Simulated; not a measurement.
**Polymorphs of BaErB₄**

Computed with an electronic-structure code, DFT PBE, scalar-relativistic, plane waves, PAW, and for the lanthanide a 4f-in-core norm-conserving potential. All cells share a 770 eV cutoff and Γ-centred k meshes spaced at most about 0.3 Å⁻¹ (about 0.25 or finer for metals, 2π included). No spin polarisation.

Energies over the elements count from the elements' standard structures at the same level, with no fitted energy shifts.

All energies are static (0 K, no zero-point motion). The comparison covers the computed candidates alone.

Invented guesses were relaxed alike, and ends that match in structure were merged. ΔE counts from the first row. Coordination counts B atoms around Ba and Er (those within 1.25 times the shortest such distance or 1.15 times the sum of covalent radii, 1.27 where that leaves under three). The ends were matched against large subsets of the Crystallography Open Database and the Materials Project, so a missing match doesn't prove that a structure is unreported.

```tsv
#	reached from	type and space group	atoms	Å³/atom	coordination	ΔE (meV/atom)	gap on mesh (eV)	in databases
1	random cell	P6/mmm (No. 191)	6	13.4	Ba 12, Er 12	0	0.00	no match
2	TmBeCu4 type (R3m)	R3m (No. 160)	6	16.8	Ba 13, Er 6	569	0.00	no match
3	TmInCu4 type (F-43m)	F-43m (No. 216)	6	14.9	Ba 12, Er 12	791	0.00	no match
4	random cell	P4/mmm (No. 123)	6	25.7	Ba 4, Er 8	876	0.00	no match
```

The lowest: Space group P6/mmm (No. 191), hexagonal, a = 3.274 Å, c = 8.689 Å. Ba has 12 B at 3.13 Å, 6 Ba at 3.27 Å and 2 Er at 4.34 Å; around Er lie 12 B at 2.65 Å and 6 Er at 3.27 Å; B has 3 B at 1.89 Å, 3 Er at 2.65 Å and 3 Ba at 3.13 Å. Its energy over the elements is −0.14 eV/atom. Whether it is stable depends on the other phases of the system, which aren't compared here. An observed structure of this formula, if there is one, may be missing.

```xyz
6
Lattice="3.2735 0.0000 0.0000 -1.6368 2.8350 0.0000 0.0000 0.0000 8.6891" Properties=species:S:1:pos:R:3 pbc="T T T"
Ba    0.0000    0.0000    0.0000
Er    0.0000    0.0000    4.3446
B     1.6368    0.9450    2.4923
B     0.0000    1.8900    2.4923
B     1.6368    0.9450    6.1968
B     0.0000    1.8900    6.1968
```

The second: Space group R3m (No. 160), trigonal, a = 5.727 Å, c = 10.626 Å. Ba is surrounded by 13 B at 3.09–3.43 Å, 3 Er at 3.31 Å and 1 Er at 3.75 Å; Er is surrounded by 6 B at 2.57 Å, 3 B at 3.31 Å, 3 Ba at 3.31 Å, 1 B at 3.68 Å and 1 Ba at 3.75 Å; around B on a site of symmetry m lie 3 B at 1.68–1.78 Å, 2 Er at 2.57 Å, 2 Ba at 3.09 Å and 1 Ba at 3.43 Å; B on a site of symmetry 3m has 3 B at 1.68 Å, 4 Ba at 3.19–3.33 Å and 3 Er at 3.31 Å. Counting B atoms around Ba and Er, the first has Ba 12, Er 12 and the second has Ba 13, Er 6. The first holds B–B nets (shortest 1.89 Å); the second holds B–B units of three or more atoms (shortest 1.68 Å). Cells relaxed within their symmetry can be saddle points.

```cif
data_structure
_symmetry_space_group_name_H-M 'R3m:H'
_symmetry_Int_Tables_number 160
_cell_length_a 5.7269
_cell_length_b 5.7269
_cell_length_c 10.6259
_cell_angle_alpha 90.000
_cell_angle_beta 90.000
_cell_angle_gamma 120.000
_cell_volume 301.81
loop_
_atom_site_label
_atom_site_type_symbol
_atom_site_symmetry_multiplicity
_atom_site_Wyckoff_symbol
_atom_site_fract_x
_atom_site_fract_y
_atom_site_fract_z
_atom_site_occupancy
Ba1 Ba 3 a 0.33333 0.66667 0.66212 1
Er1 Er 3 a 0.33333 0.66667 0.01531 1
B1 B 9 b 0.22972 0.45945 0.23683 1
B2 B 3 a 0.33333 0.66667 0.36208 1
```

Some structure types and database cells were kept out of the candidates from the start, so a known form may be missing.

The lanthanide is trivalent by construction, without f bands, f moments or other valences. The reference runs of the other elements, and any phases without the lanthanide, used 420 eV, which shifts energies against them by under 10 meV/atom. The lanthanide's reference is the lowest of its hcp, dhcp and fcc cells.
